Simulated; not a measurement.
## Al2CdS4: reading a single point

```
S Al Cd
1.0
     0.00000    5.51758    0.00000
     5.51758    0.00000    0.00000
     2.75879    2.75879   -5.12682
S Al Cd
4 2 1
Direct
  0.40500 0.40500 0.73000
  0.59500 0.13500 0.27000
  0.86500 0.86500 0.73000
  0.13500 0.59500 0.27000
  0.75000 0.25000 0.50000
  0.50000 0.50000 0.00000
  0.00000 0.00000 0.00000
```

The numbers come from plane-wave PAW DFT: PBE, no spin polarisation, 420 eV, 6×6×6 Γ-centred k points, fermi-dirac occupations (width 0.0539 eV). Nothing was relaxed.

- Stress: The pressure is 1.5 GPa (compression positive), so with the atoms held at these fractions the cell would first expand.
- Charges: Bader charges in e: Al +2.26, Cd +0.86, S -1.35. In the mean Al gives up most and S takes most.
- Electronic structure: The gap is 2.94 eV, indirect (the least direct gap found is 2.97 eV).
- Formation energy: -0.97 eV an atom against the elements' usual phases (free molecules for gases, crystals otherwise, with no correction for O₂ or N₂), so it is bound against them; other compounds may still compete. Relaxing would lower it.
- Band edges: Within 0.7 eV of the edges, the states project mainly on S p (92 %) below the gap and on Cd s (36 %), S s (19 %) and S p (17 %) above it.

Origin: a known structure type with other elements, at an estimated volume, so it need not be a known compound.

Cost: 89 s on 1 thread of Arm Neoverse V2, on a shared host, peak memory 0.51 GiB (start from a saved density). The time holds forces, stress, Bader, DOS, bands, ELF.
